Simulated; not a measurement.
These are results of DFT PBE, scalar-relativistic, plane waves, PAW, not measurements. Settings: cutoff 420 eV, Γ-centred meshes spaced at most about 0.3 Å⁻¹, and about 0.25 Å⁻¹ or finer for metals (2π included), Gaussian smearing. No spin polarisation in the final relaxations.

Temperature and zero-point effects are left out.

Two forms of HfZrGe4 were relaxed alike.

A.

```
CELL_PARAMETERS angstrom
0.00000 3.83602 3.83602
3.83602 0.00000 3.83602
3.83602 3.83602 0.00000
ATOMIC_POSITIONS crystal
Zr 0.25000 0.25000 0.25000
Hf 0.00000 0.00000 0.00000
Ge 0.62520 0.62520 0.12441
Ge 0.12441 0.62520 0.62520
Ge 0.62520 0.62520 0.62520
Ge 0.62520 0.12441 0.62520
```

B.

```
CELL_PARAMETERS angstrom
4.91280 0.00000 0.00000
0.00000 4.91280 0.00000
0.00000 0.00000 5.52361
ATOMIC_POSITIONS crystal
Zr 0.50000 0.50000 0.50000
Hf 0.00000 0.00000 0.00000
Ge 0.50000 0.00000 0.75475
Ge 0.00000 0.50000 0.24525
Ge 0.50000 0.00000 0.24525
Ge 0.00000 0.50000 0.75475
```

Question: Which form is favoured at zero pressure, and by what margin per atom?

Answer: B is lower, by 57 meV/atom. A has space group F-43m (No. 216), 18.8 Å³/atom and no gap on its mesh; B has space group P4/mmm (No. 123), 22.2 Å³/atom and no gap. Counting Ge atoms around Hf and Zr (those within 1.25 times the shortest such distance or 1.15 times the sum of covalent radii, 1.27 where that leaves under three), A has Hf 12, Zr 12 and B has Hf 8, Zr 8. The lower one is the more open, so pressure narrows the difference. In A, Zr is surrounded by 12 Ge at 3.18 Å and 4 Hf at 3.32 Å; around Hf lie 12 Ge at 3.18 Å and 4 Zr at 3.32 Å; Ge is surrounded by 6 Ge at 2.71–2.72 Å, 3 Hf at 3.18 Å and 3 Zr at 3.18 Å. In B, around Zr lie 8 Ge at 2.83 Å; around Hf lie 8 Ge at 2.81 Å; around Ge lie 2 Ge at 2.71–2.81 Å, 2 Hf at 2.81 Å, 2 Zr at 2.83 Å and 4 Ge at 3.47 Å. Both come from invented guesses. A third cell relaxed alike, in P6/mmm, lies 39 meV/atom below the lower of the two.

These runs have no spin–orbit coupling, which can matter for Hf. A magnetic state wasn't ruled out in cells without spin, among them P4/mmm. Cells relaxed within their symmetry can be saddle points.

Run times: 3 of the runs behind this (PBE cell relaxation; inputs of 6 atoms) needed 2.4 to 6.1 min of wall time each, on one thread of Intel Xeon at 2.5 GHz (Skylake/Cascade Lake). Launch command: `dft run input.yaml --threads 1 --pin off --max-ram 2560MiB --backend cpu --events-out ev --progress --plain --runs-dir out`. The hosts were shared with other jobs. The program was a development build.
